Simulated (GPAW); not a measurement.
Runs of GPAW 26.7.0 on PtCl2. Symmetry: Fm-3m, No. 225, cubic system. The conventional cell has a = 6.256 Å, b = 6.256 Å, c = 6.256 Å, α = 90.00°, β = 90.00°, γ = 90.00°. Pt (site symmetry m-3m) is surrounded by 8 Cl at 2.71 Å. Cl (site symmetry -43m) has 4 Pt at 2.71 Å as nearest neighbours. The cell comes from a database or a generator and needn't be the stable form of this composition.

| level | potentials or basis | spin | U | fixed moment (μB) | gap on the mesh (eV) | pressure (GPa) | moment (μB) |
| --- | --- | --- | --- | --- | --- | --- | --- |
| PBEsol+U | PAW data sets generated in the run's folder for this functional, pw | collinear, ferromagnetic start | Pt d U = 8 eV | - | none | (b) | 2.00 |
| PBEsol+U | PAW data sets generated in the run's folder for this functional, pw | collinear, ferromagnetic start | Pt d U = 8 eV | 1.0 | - | -2.5 | 1.00 |
| PBE+U | GPAW PAW data sets (gpaw-data 1.2.1), pw | collinear, ferromagnetic start | Pt d U = 7 eV | 2.0 | - | 3.6 | 2.00 |
| PBE+U | GPAW PAW data sets (gpaw-data 1.2.1), pw | collinear, ferromagnetic start | Pt d U = 8 eV | - | none | 3.8 | 2.00 |
| PBEsol+U | PAW data sets generated in the run's folder for this functional, pw | collinear, zero start | Pt d U = 8 eV | - | none | -4.3 | (a) |

Alike in all rows: task single point; cell as given; k mesh 5 × 5 × 5; cutoff (eV) 600; smearing gaussian 0.05 eV.

Task: Estimate the missing entries.

Result: (a) 0.00; (b) -1.1.

Caveats: the total moment is fixed, so each spin has its own Fermi level (some runs).

A k mesh can miss the band edges, and the runs leave out spin-orbit coupling on Pt.

A gap of «none» marks a metal or a gap under the smearing width.

Wall time of the runs with 3 atoms in the input: PBEsol+U single point (3 runs), 23 to 38 s each; PBE+U single point (2 runs), 20 to 35 s each. They ran on one thread of Arm Neoverse V2. The times give a sense of scale, and aren't a controlled comparison. The hosts were shared, so the times are rough.
